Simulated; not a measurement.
GdAl, relaxed from a CsCl-type start to space group P4/mmm (read at 0.02 Å)

The computed numbers are results of PBE+U (U_eff = 6 eV on Gd 4f), scalar-relativistic (collinear spin) in a plane-wave PAW code at 420 eV, Γ-centred 8×8×4 mesh, 0.05 eV Gaussian smearing; PAW files: the program's generated set soft_2.

```xyz
4
Lattice="3.6286 0.0000 0.0000 0.0000 3.6286 0.0000 0.0000 0.0000 7.3420" Properties=species:S:1:pos:R:3 pbc="T T T"
Gd    0.0000    0.0000    0.0000
Al    1.8143    1.8143    1.8355
Gd    0.0000    0.0000    3.6710
Al    1.8143    1.8143    5.5065
```

The start was a prototype's sites filled with these elements, not a measured cell.

Magnetic state: antiferromagnetic, site spin moments Gd 7.22, -7.22 μB.

The geometry was relaxed with PBE+U and stays fixed; the gap of the first row includes a band path, the others are on their meshes. A negative pressure means that the level wants a smaller cell.

| level | k-mesh | gap (eV) | P (GPa) | largest spin moment (μB) | f electrons (Löwdin) |
| --- | --- | --- | --- | --- | --- |
| PBE+U (U_eff = 6 eV on Gd 4f) | 8×8×4 | metal | 0.0 | 7.22 | 7.01 |
| PBE+U (U_eff = 1 eV on Gd 4f) | 8×8×4 | metal | -0.2 | 7.14 | 7.08 |

Task: One more run on this cell gave a gap of zero (metallic), a pressure of -0.2 GPa, a largest spin moment of 7.18 μB. Which level was it?
A. PBE+U (U_eff = 6 eV on Gd 4f) with spin–orbit coupling, moments started along [001] (8×8×4)
B. PBE+U (U_eff = 7 eV on Gd 4f) (8×8×4)
C. HSE06 (6×6×4)
D. PBE+U (U_eff = 2 eV on Gd 4f) (8×8×4)

Result: D.

Task: One more run on this cell gave a gap of zero (metallic), a pressure of -0.1 GPa, a largest spin moment of 6.81 μB. Which level was it?
A. PBE+U (U_eff = 2 eV on Gd 4f) (8×8×4)
B. PBE+U (U_eff = 7 eV on Gd 4f) (8×8×4)
C. PBE+U (U_eff = 6 eV on Gd 4f) with spin–orbit coupling, moments started along [001] (8×8×4)
D. HSE06 (6×6×4)

Result: C.

The levels offered and not asked for:
| level | k-mesh | gap (eV) | P (GPa) | largest spin moment (μB) | f electrons (Löwdin) |
| --- | --- | --- | --- | --- | --- |
| HSE06 | 6×6×4 | metal | -0.4 | 7.25 | 7.02 |
| PBE+U (U_eff = 7 eV on Gd 4f) | 8×8×4 | metal | 0.1 | 7.23 | 7.01 |

**Reading the ladder.**

To first order a pressure P at this geometry moves the equilibrium volume by ΔV/V ≈ P/B0, with B0 = 60 GPa from PBE+U's equation of state: PBE+U (U_eff = 1 eV on Gd 4f) −0.23/59.8 = −0.4 %, about 24.1 Å³/atom; PBE+U (U_eff = 2 eV on Gd 4f) −0.19/59.8 = −0.3 %, about 24.1 Å³/atom; HSE06 −0.45/59.8 = −0.7 %, about 24.0 Å³/atom (from 24.17). These are estimates, not relaxations.

From U = 1 to 7 eV on Gd the pressure goes from -0.2 to 0.1 GPa, the crystal stays metallic, and the largest spin moment goes from 7.14 to 7.23 μB.

Site moments are integrated over atomic spheres, and over Gaussian weights of 0.5 Å with spin–orbit coupling, which catches less, so rows with and without it don't compare exactly; the coupling itself also lowers spin moments.

The run wasn't fully tested for a lower electronic state.

The hybrid's mesh is coarser. The hybrid's pressure is less tightly converged. Pressures are a third of the stress tensor's trace.

Time and hardware: 13 of the runs behind this (inputs of 4 atoms) needed 11 s to 3.8 min of wall time each (median 37 s), on 2 threads of Arm Neoverse V2. Of these: PBE+U single point (3 runs), 11 to 14 s each; PBE+U fixed-volume relaxation (7 runs), 32 to 78 s each; PBE+U single point with spin-orbit coupling, 83 s; HSE06 single point, 3.8 min. Launch command: `dft run input.yaml --threads 2 --pin off --max-ram 2662MiB --backend cpu --events-out ev --progress --plain --runs-dir out`. Each time covers all that its run computed. The hosts were shared with other jobs. The program was a development build.
